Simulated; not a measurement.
Mn started on a Ti site in cubic perovskite SrTiO3, 40 atoms, charge +1

All numbers come from an electronic-structure code (PAW, plane waves, no spin–orbit coupling) at the single k point (¼, ¼, ¼) without its symmetry partners. The atoms were relaxed with PBEsol in a fixed cell; other functionals are single points on those atoms unless said otherwise. The valence top and gap of the host come from its small cell on a dense mesh, with the band extrema sought between the mesh points, lined up by the mean potential, PBEsol gap 1.85 eV, r²SCAN gap 2.29 eV. The charge correction uses an assumed dielectric constant of 300.

Cell: a = 7.783 Å, b = 7.783 Å, c = 7.783 Å, α = 90.00°, β = 90.00°, γ = 90.00°.

Nearest atoms after relaxation, from the placed atom (for vacancies from the middle of the vacant sites): O at 1.76 Å, O at 1.76 Å, O at 1.76 Å, O at 2.00 Å, O at 2.00 Å, O at 2.00 Å, Sr at 3.31 Å, Sr at 3.36 Å.

Chemical potentials μ are those of reference phases of the elements at zero temperature by the same functional (the usual solids, diamond for C, grey Sn, and the molecules H2, N2, O2, F2, Cl2, Br2 and S8).

```tsv
functional	E(defect) − E(host) − Σ nμ + q·E_VBM (eV)	monopole (eV)	alignment (eV)	formation energy at E_F = VBM (eV)	moment (μB)	wall time, shared host
PBEsol	5.15	0.01	-0.04	5.12	0 (no spin)	58 s on 7 threads of Neoverse-V2 (relaxation)
```

Problem. Estimate the formation energy and moment that r²SCAN gives on these atoms.

Solution. 5.65 eV at E_F = VBM (5.68 eV before the monopole term 0.01 eV and the alignment -0.04 eV), moment 0 (no spin).

Problem. How does the monopole term follow by hand for this cubic cell?

Solution. q²·α·e²/(4πε₀)/(2εL) with the Madelung constant α = 2.837 and e²/4πε₀ = 14.40 eV·Å: 1 × 2.837 × 14.40 / (2 × 300 × 7.783) = 0.01 eV.

r²SCAN one-electron levels near the gap (the ten most localised at most), from the host's valence top, not corrected for the charge's images:

| level (eV) | spin | filling | atoms sharing it | element of the atom with most weight |
| --- | --- | --- | --- | --- |
| -0.29 | both | 2.00 | 18.3 | spread |
| 0.64 | both | 1.20 | 2.5 | Mn |
| 0.66 | both | 0.65 | 2.5 | Mn |
| 0.67 | both | 0.15 | 2.5 | Mn |

The runs had no spin polarisation though PBEsol leaves holes or close levels at the Fermi level; a state of higher spin may be lower.

All elements are taken at their own reference at once; growth conditions shift these energies, within the limits that competing phases set.

The ideal cubic host may itself distort, and that gain is in these energies.

One k point and a cell of this size can leave errors of several tenths of an eV in such numbers.
